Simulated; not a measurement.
**SiGe (ordering on diamond): G0W0 against its settings**

SiGe, ordered on the diamond lattice (R-3m) with 4 atoms a cell, relaxed with r2SCAN; one-shot G0W0 without spin-orbit coupling. Spin-unpolarised throughout. Whether this structure exists isn't addressed.

```cif
data_structure
_symmetry_space_group_name_H-M 'P 1'
_symmetry_Int_Tables_number 1
_cell_length_a 6.7895
_cell_length_b 6.7895
_cell_length_c 6.7895
_cell_angle_alpha 33.593
_cell_angle_beta 33.593
_cell_angle_gamma 33.593
_cell_volume 85.35
loop_
_atom_site_label
_atom_site_type_symbol
_atom_site_fract_x
_atom_site_fract_y
_atom_site_fract_z
_atom_site_occupancy
Si1 Si 0.43883 0.43883 0.43883 1
Ge1 Ge 0.93597 0.93597 0.93597 1
Ge2 Ge 0.06403 0.06403 0.06403 1
Si2 Si 0.56117 0.56117 0.56117 1
```

Gaps are read over the mesh points alone. G0W0 values are finite-basis, finite-mesh values.
```tsv
start	potentials	frequency model	mesh	empty bands	screening cutoff (eV)	Kohn-Sham gap (eV)	G0W0 gap (eV)
PBE	PAW	contour deformation	4×4×4	193	100	0.41	0.90
PBE	PAW	contour deformation	4×4×4	468	180	0.41	0.92
PBE	PAW	contour deformation	4×4×4	908	260	0.41	0.92
HSE06	PAW	contour deformation	4×4×4	468	180	1.01	1.15
r2SCAN	PAW	contour deformation	4×4×4	468	180	0.64	1.05
PBE0	PAW	contour deformation	4×4×4	468	180	1.63	1.29
PBE	PAW	Godby-Needs pole	4×4×4	468	180	0.41	0.92
PBE	PAW	contour deformation	6×6×6	138	80	0.41	0.87
PBE	norm-conserving	contour deformation	4×4×4	468	180	0.41	0.93
```

G0W0 moves the gap on the mesh from 0.41 eV (PBE) to 0.92 eV (Γ to F). Renormalisation factors Z lie between 0.74 and 0.78.

Raising bands and cutoff together moves the gap by +0.03 eV (100 to 180 eV), then 0.00 eV (180 to 260 eV); the last step is small, which bounds nothing strictly. Starting from HSE06 (1.01 eV against PBE's 0.41 eV) gives 1.15 eV, +0.23 eV from G0W0@PBE at the same screening cutoff. Starting from r2SCAN (0.64 eV against PBE's 0.41 eV) gives 1.05 eV, +0.12 eV from G0W0@PBE at the same screening cutoff. Starting from PBE0 (1.63 eV against PBE's 0.41 eV) gives 1.29 eV, +0.37 eV from G0W0@PBE at the same screening cutoff. The Godby-Needs plasmon pole differs from contour deformation by -0.01 eV. Norm-conserving potentials (wave cutoff 1061 eV against 420 eV) shift the quasiparticle gap by +0.01 eV and the PBE gap by 0.00 eV. On these meshes the dielectric constant comes out too large, which adds an error that these runs don't bound. r2SCAN runs take a wave cutoff of 500 eV.

The program warns that the k mesh is coarse for exact exchange in some of these runs, so their gaps aren't converged.

Cost: 9 timed runs behind this (inputs of 4 atoms) took 12 to 57 s of wall time each (median 27 s), on one NVIDIA H100 GPU, with 2 threads of AMD EPYC 7R13 (Zen 3). The hosts were shared, and the program was a development build.
